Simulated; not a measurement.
**Ba3Be: from a trial structure to a relaxed crystal**

Computed with an electronic-structure code, DFT r2SCAN, scalar-relativistic, plane waves, PAW. Cutoff 500 eV, Γ-centred k mesh, Gaussian smearing, no spin polarisation in the final step.

The start puts Ba3Be on the BiF3 (D0_3) structure type (Fm-3m, No. 225), with Be in place of Bi, Ba in place of F, at a guessed volume.

```
Ba Be
1.0
     0.00000    4.09894    4.09894
     4.09894    0.00000    4.09894
     4.09894    4.09894    0.00000
Ba Be
3 1
Direct
  0.50000 0.50000 0.50000
  0.25000 0.25000 0.25000
  0.75000 0.75000 0.75000
  0.00000 0.00000 0.00000
```

Cell and atoms relax at zero pressure; the relaxation can't lower the symmetry of the start.

Energies over the elements count from the elements' standard structures at the same level, with no empirical corrections.

Which crystal results?

It keeps Fm-3m (No. 225). The result has the BiF3 (D0_3) structure. Conventional cell: a = 8.453 Å. Around Ba on Wyckoff site b (1 atom of the primitive cell) lie 8 Ba at 3.66 Å and 6 Be at 4.23 Å; around Ba on Wyckoff site c (2 atoms of the primitive cell) lie 4 Ba at 3.66 Å, 4 Be at 3.66 Å and 6 Ba at 4.23 Å; around Be lie 8 Ba at 3.66 Å and 6 Ba at 4.23 Å.

Space group Fm-3m (No. 225). a = 8.453 Å, b = 8.453 Å, c = 8.453 Å, α = 90.00°, β = 90.00°, γ = 90.00°
| atom | site | symmetry | x | y | z |
| --- | --- | --- | --- | --- | --- |
| Ba | 4b | m-3m | 0.5000 | 0.0000 | 0.0000 |
| Ba | 8c | -43m | 0.2500 | 0.7500 | 0.7500 |
| Be | 4a | m-3m | 0.0000 | 0.0000 | 0.0000 |

What are its volume, energy, density and gap?

The volume per atom is 37.75 Å³ and the density is 4.63 g/cm³. The energy over the elements is 0.48 eV/atom and the gap on the 10×10×10 mesh is 0 eV (a metal).

The final run used a 10×10×10 mesh on its 4-atom cell and 0.10 eV smearing. For metals, differences of a few meV/atom aren't resolved. A structure relaxed within its symmetry needn't be a true minimum.

Cost: 3 runs of about 1.9 core-minutes in all, on Arm Neoverse V2 (shared hosts).